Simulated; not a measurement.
# Slab of bcc W (110), 1 layer

The slab is cut from the bcc crystal, the stable phase, as relaxed on PAW files (15.91 Å³/atom), with 16 Å of vacuum and a dipole correction:

```yaml
crystal:
  lattice:
    - [2.74416, 0.00000, 0.00000]
    - [-0.91472, 2.58722, 0.00000]
    - [0.00000, 0.00000, 16.00000]
  atoms:
    - { symbol: W, position: [0.00000, 0.00000, 0.50000] }
```

Level of theory: DFT with r²SCAN, scalar-relativistic, in the program; a Γ-centred 16×16×1 k mesh, Fermi–Dirac smearing of 0.05 eV, no spin polarisation. LAPW: all electrons, basis error target 1 meV/atom; PAW: frozen-core files, cutoff 500 eV.

The bulk energy comes from a cell in the slab's orientation on a 16×16×9 mesh. The surface energy is (E(slab) − N·E(bulk))/2A at zero smearing, the mean of both faces; thin slabs carry quantum-size effects.

Spin–orbit coupling is left out, which matters for the heavy atoms. The PAW files were made under PBE.

Q: As cut, the LAPW slab lies 3.583 eV above 1 atom of bulk. What surface energy is that?

A: Over two faces of 7.10 Å² it is 252.3 meV/Å², and times 16.02 J/m² per eV/Å² that gives γ = 4.043 J/m².

| method | γ as cut (J/m²) | Φ as cut (eV) |
| --- | --- | --- |
| LAPW | 4.043 | 5.38 |
| PAW | 4.045 | 5.38 |

Q: What changes if the vacuum is set to 9 Å?

A: LAPW then gives: no gap, work function 5.37 eV; PAW: no gap, work function 5.36 eV. The program warns that the vacuum is too thin.

Q: What changes if relativity is switched off, at the same positions?

A: LAPW then gives: no gap, work function 5.08 eV.

Time and hardware: 7 timed runs behind this took 8.1 s to 1.7 min of wall time each (median 22 s), on one thread of Intel Xeon 6975P-C (Granite Rapids). Launch command: `dft run input.yaml --threads 1 --pin off --max-ram 3584MiB --backend cpu --events-out ev --progress --plain --runs-dir out`. The hosts were shared with other jobs. The program was a development build.
